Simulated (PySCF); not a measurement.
Molecule: CNH5, in a box.

```
C N H
1.0
    12.00000    0.00000    0.00000
     0.00000   11.00000    0.00000
     0.00000    0.00000   12.00000
C N H
1 1 5
Cartesian
  5.3648 5.3300 5.8393
  6.6906 5.8685 6.2642
  4.8011 4.6849 6.5969
  5.5690 4.8078 4.8701
  4.7487 6.1597 5.6945
  7.2688 5.0888 6.4717
  6.5475 6.4195 7.1453
```

The cell isn't the ideal one: atoms moved at random, drawn with an rms of 0.05 Å.

Base run:

- Program: PySCF 2.14.0
- Functional: revPBE
- Potentials or basis: cc-pvdz (all-electron)
- k mesh: 1 × 1 × 1
- Occupations: fixed
- Spin: no spin polarisation

Its results: gap between the frontier levels 6.05 eV.

Problem. After a change of settings the same cell gave: gap between the frontier levels 5.99 eV. Which change was it?
A. functional from revPBE to LC-wPBE
B. functional from revPBE to PBE
C. functional from revPBE to TPSSh; dispersion from none to D4
D. functional from revPBE to TASK

Solution. B.

Caveats: this is a molecule in a periodic box at the Γ point, so its band gap is the HOMO-LUMO gap; the basis of atomic orbitals isn't converged, which shifts pressures, moduli and gaps.

Run times: 5 timed runs behind this (inputs of 7 atoms) took 7.3 to 57 s of wall time each (median 10 s), on 2 threads of Intel Xeon at 2.7 GHz. The hosts were shared, so the times are rough.
